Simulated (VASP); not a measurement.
A run of VASP 6.6.1 is set up as follows.

File INCAR:

```
SYSTEM = SiS4
ALGO = Normal
EDIFF = 1E-6
ENCUT = 520
GGA = PE
ISIF = 2
ISMEAR = 0
LASPH = .TRUE.
LCHARG = .FALSE.
LREAL = .FALSE.
LWAVE = .FALSE.
NBANDS = 22
NELM = 80
PREC = Accurate
SIGMA = 0.1
```

The input KPOINTS:

```
k-points
0
G
  4 4 4
  0 0 0
```

POSCAR

```
SiS4
1.0
   -2.9752300557      2.9752300557      2.9752300557
    2.9752300557     -2.9752300557      2.9752300557
    2.9752300557      2.9752300557     -2.9752300557
Si S
1 4
Direct
    0.0000000000      0.0000000000      0.0000000000
    0.4184776343      0.4184776343      0.4184776343
    0.5815223657      0.0000000000      0.0000000000
    0.0000000000      0.0000000000      0.5815223657
    0.0000000000      0.5815223657      0.0000000000
```

Potentials or basis: VASP PAW PBE potentials, release 64 (Si, S).

Command:

```console
$ cat potpaw_PBE.64/Si/POTCAR potpaw_PBE.64/S/POTCAR > POTCAR
$ mpirun -np 1 vasp_std > vasp.out
```

**Question.** Estimate the pressure.

**Answer.** 0.0 GPa.

**Question.** What does it give for the largest force?

**Answer.** 0.021 eV/Å.

**Question.** What does it give for the band gap on the k mesh?

**Answer.** None (metal or under the smearing width).

Forces on the atoms (eV/Å):
```
Si   0.000  0.000  0.000
S   -0.012 -0.012 -0.012
S   -0.012  0.012  0.012
S    0.012  0.012 -0.012
S    0.012 -0.012  0.012
```

Caveat: the k mesh is coarse (spacing up to 0.37 Å⁻¹), so the values aren't converged.

Time and hardware: the PBE single point behind this (5 atoms in its input) needed 21 s on one MPI rank of Intel Xeon Platinum 8175M (Skylake/Cascade Lake). The host was shared, so the time is rough.
